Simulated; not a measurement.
Level of theory: DFT PBE, scalar-relativistic, plane waves, PAW. Settings: cutoff 420 eV, Γ-centred meshes spaced at most about 0.3 Å⁻¹, and about 0.25 Å⁻¹ or finer for metals (2π included), Gaussian smearing. No spin polarisation.

All energies are static (0 K, no zero-point motion).

Compare these two cells of ZrC, each relaxed at this level.

1.

```xyz
2
Lattice="0.0000 2.3543 2.3543 2.3543 0.0000 2.3543 2.3543 2.3543 0.0000" Properties=species:S:1:pos:R:3 pbc="T T T"
Zr    2.3543    2.3543    2.3543
C     0.0000    0.0000    0.0000
```

2.

```xyz
8
Lattice="3.3108 0.0000 0.0000 -1.6554 2.8672 0.0000 0.0000 0.0000 11.3604" Properties=species:S:1:pos:R:3 pbc="T T T"
Zr    1.6554    0.9557   10.0042
Zr    0.0000    1.9115    1.3562
Zr    0.0000    1.9115    4.3240
Zr    1.6554    0.9557    7.0364
C     0.0000    0.0000    0.0000
C     0.0000    0.0000    5.6802
C     1.6554    0.9557    2.8401
C     0.0000    1.9115    8.5203
```

Task: Which would you expect to be lower, and how large is the difference?

Result: Cell 1 is lower, by 292 meV/atom. Cell 1 has the rock salt type, space group Fm-3m (No. 225), 13.0 Å³/atom and no gap on its mesh; cell 2 has space group P6_3/mmc (No. 194), 13.5 Å³/atom and no gap. Counting C atoms around Zr (those within 1.25 times the shortest such distance or 1.15 times the sum of covalent radii, 1.27 where that leaves under three), cell 1 and cell 2 both have Zr 6. The denser one is the lower, and pressure would at first widen the difference. Origin: cell 1, reached from a measured cell (COD), among other starts; cell 2, invented. Shaken at random and relaxed again, cell 1 came back. Checks on cell 1: no imaginary mode at Γ (other wave vectors untested).

Cells without such a test can be saddle points.
